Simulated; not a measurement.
RbH built on the CsCl prototype, relaxed with r2SCAN in a PAW code. The symmetry is Pm-3m (No. 221, cubic); a = 3.568 Å in the conventional setting, 22.72 Å³ an atom. Rb has 8 H at 3.09 Å; H has 8 Rb at 3.09 Å.

The axes x, y and z are those of this cell:
```
CELL_PARAMETERS angstrom
3.56842 0.00000 0.00000
0.00000 3.56842 0.00000
0.00000 0.00000 3.56842
ATOMIC_POSITIONS crystal
Rb 0.00000 0.00000 0.00000
H 0.50000 0.50000 0.50000
```

Unstrained: The PBE gap is indirect, 2.370 eV (R to X), below the direct gap of 3.235 eV at X. With r2SCAN the valence top lies at R and the conduction bottom at X, 2.942 eV higher; the smallest vertical gap, at X, is 3.813 eV. With HSE06 the valence top lies at R and the conduction bottom at X, 3.317 eV higher; the smallest vertical gap, at X, is 4.301 eV. Meshes: PBE 8×8×8, r2SCAN 8×8×8, HSE06 6×6×6. Strains are changes of length per length, and xy shears are angles. After each strain the atoms were relaxed again with r2SCAN within the symmetry that the strain leaves, so tilts or polar shifts that break it weren't tested; points keep the names that they have in the unstrained zone. All values are calculated for a non-magnetic cell, which may be hypothetical.

Problem. Apply xy shear, engineering strain (angle) -3.33 %. How far does the gap move, against the unstrained cell?

Solution. PBE: the gap goes from 2.370 to 2.369 eV (-0.001 eV). r2SCAN: the gap goes from 2.942 to 2.940 eV (-0.002 eV). HSE06: the gap goes from 3.317 to 3.316 eV (-0.001 eV). The r2SCAN energy rises by 0.5 meV an atom.

Problem. Apply uniaxial +1.81 % along x, other directions held. How far does the gap move, against the unstrained cell?

Solution. PBE: the gap goes from 2.370 to 2.286 eV (-0.084 eV). r2SCAN: the gap goes from 2.942 to 2.855 eV (-0.087 eV). HSE06: the gap goes from 3.317 to 3.228 eV (-0.089 eV). The r2SCAN energy rises by 1.1 meV an atom.

The meshes of the hybrids are coarse, so their gaps aren't converged to the digits shown.

Time and hardware: 12 timed runs behind this (inputs of 2 atoms) needed 1.4 s to 2.2 min of wall time each (median 6.6 s), on 2 to 4 threads (processor not recorded). Among them: PBE band structure, 1.4 s on 2 threads; PBE single point (2 runs), 4.1 to 4.5 s each on 4 threads; PBE relaxation, 5.8 s on 2 threads; r2SCAN relaxation, 6.1 s on 2 threads; r2SCAN single point (3 runs), 3.1 to 9.2 s each on 2 to 4 threads; HSE06 single point (3 runs), 33 s to 2.2 min each on 2 to 4 threads. Each time covers all that its run computed. The program was a development build.
